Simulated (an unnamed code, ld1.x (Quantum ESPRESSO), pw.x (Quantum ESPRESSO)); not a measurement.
**Re (Z = 75): does the TM potential hold in the solid?**

- Element: rhenium
- Generator: ld1.x (Quantum ESPRESSO) 7.5
- Type: norm-conserving Troullier–Martins (Kleinman–Bylander form)
- Functional: PBE
- Relativity: scalar-relativistic
- Frozen core: [Xe] 4f14
- Valence charge: 7
- Reference configuration: 5d5 6s1.5 6p0 (charge +0.5)
- Partial waves: 6s (bound): rc 2.45 bohr; 5d (bound): rc 1.75 bohr; 6p (bound, empty): rc 3.65 bohr
- Local potential: the p channel
- Core correction: none

Crystal test: fcc Re in pw.x 7.5, no spin, 14³ k-points, Fermi–Dirac smearing 0.01 Ry, cutoffs 50/200 Ry. The reference is all-electron LAPW (unnamed code) with the same functional, mesh and smearing; V0 and B0 come from Birch–Murnaghan fits to the pressures at five volumes. Errors are pseudo minus all-electron; Δ is the rms difference of the E(V) curves that follow from these fits, minima aligned, over ±6 % about the mean V0. Mesh and smearing are coarse, so the numbers serve the comparison and aren't converged zero-temperature values; the lattice is a test structure that the element need not adopt.

All-electron: a0 = 3.916 Å (V0 = 15.01 Å³/atom), B0 = 359.1 GPa.

Q: How far does the potential miss the all-electron equation of state?

A: mean pressure error (GPa): +42.95. The pressure does not cross zero within the volumes sampled, so no fit is given. The largest radius (3.65 bohr) exceeds half the bond length (2.62 bohr), so the spheres overlap, which is one possible source of error among others. This is a poor potential for the solid.

```json
{"V (Å³/atom)": "14.246", "P all-electron (GPa)": "21.20", "P pseudo (GPa)": "73.03"}
{"V (Å³/atom)": "14.621", "P all-electron (GPa)": "10.13", "P pseudo (GPa)": "56.99"}
{"V (Å³/atom)": "14.996", "P all-electron (GPa)": "0.45", "P pseudo (GPa)": "42.92"}
{"V (Å³/atom)": "15.371", "P all-electron (GPa)": "-8.00", "P pseudo (GPa)": "30.56"}
{"V (Å³/atom)": "15.746", "P all-electron (GPa)": "-15.36", "P pseudo (GPa)": "19.69"}
```

Q: At the middle volume, how do free energy and pressure move when the wave cutoff is lowered (ecutrho kept at four times it)?

A:

```csv
cutoff (Ry),shift of F (meV/atom),shift of P (GPa)
22,+2205.9,-89.96
30,+148.0,-11.24
40,+1.9,-0.07
```

The run at the middle volume (104 k-points, 8 iterations) took about 7.5 s on one core of a shared host (Neoverse-V1, 32 threads, 247 GiB, load 22).
